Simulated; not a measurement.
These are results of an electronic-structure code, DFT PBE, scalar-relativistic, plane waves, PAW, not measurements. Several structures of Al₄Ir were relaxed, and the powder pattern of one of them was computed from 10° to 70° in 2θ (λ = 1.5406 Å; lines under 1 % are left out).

Cu Kα1 powder pattern (kinematic, no thermal factors).
```
2θ (°)  relative intensity
 18.15                  58
 27.37                  30
 30.75                  49
 32.12                  39
 35.94                  78
 36.78                   5
 41.63                 100
 44.04                  45
 45.06                  33
 46.45                  12
 48.00                  21
 48.67                  22
 52.63                  21
 56.48                   9
 56.74                  18
 58.68                   6
 64.04                  15
 64.83                  11
 65.69                   8
 65.93                  18
 67.02                   2
 67.17                   8
```

Question: Which structure gives it?
A.

```
Al Ir
1.0
    -2.88349    2.88349    2.88349
     2.88349   -2.88349    2.88349
     2.88349    2.88349   -2.88349
Al Ir
4 1
Direct
  0.00000 0.00000 0.50000
  0.50000 0.00000 0.00000
  0.50000 0.50000 0.50000
  0.00000 0.50000 0.00000
  0.00000 0.00000 0.00000
```

B.

```
Al Ir
1.0
     7.65372    0.00000    0.00000
    -3.82686    6.62832    0.00000
     0.00000    0.00000    5.26789
Al Ir
8 2
Direct
  0.50000 0.50000 0.50000
  0.50000 0.00000 0.50000
  0.00000 0.50000 0.50000
  0.50000 0.50000 0.00000
  0.50000 0.00000 0.00000
  0.00000 0.50000 0.00000
  0.33333 0.66667 0.75000
  0.66667 0.33333 0.25000
  0.33333 0.66667 0.25000
  0.66667 0.33333 0.75000
```

C.

```
Al Ir
1.0
    -2.35244    2.65327    3.47844
     2.35244   -2.65327    3.47844
     2.35244    2.65327   -3.47844
Al Ir
4 1
Direct
  0.57425 0.32214 0.25211
  0.07002 0.32214 0.74789
  0.42575 0.67786 0.74789
  0.92998 0.67786 0.25211
  0.00000 0.00000 0.00000
```

D.

```
Al Ir
1.0
     2.90547    0.00000    0.00000
     0.00000    2.90547    0.00000
     0.00000    0.00000    9.76729
Al Ir
4 1
Direct
  0.00000 0.00000 0.16363
  0.00000 0.00000 0.83637
  0.50000 0.50000 0.36449
  0.50000 0.50000 0.63551
  0.50000 0.50000 0.00000
```

Answer: D. Its strongest line, at 2θ = 41.63°, has d = λ/(2 sin θ) = 2.168 Å and is the (1 0 3) reflection of the conventional P4/mmm cell with a = 2.905 Å, c = 9.767 Å. The others have their strongest lines at 21.8° (A); 13.3° (B); 21.0° (C).

The cells needn't be stable.
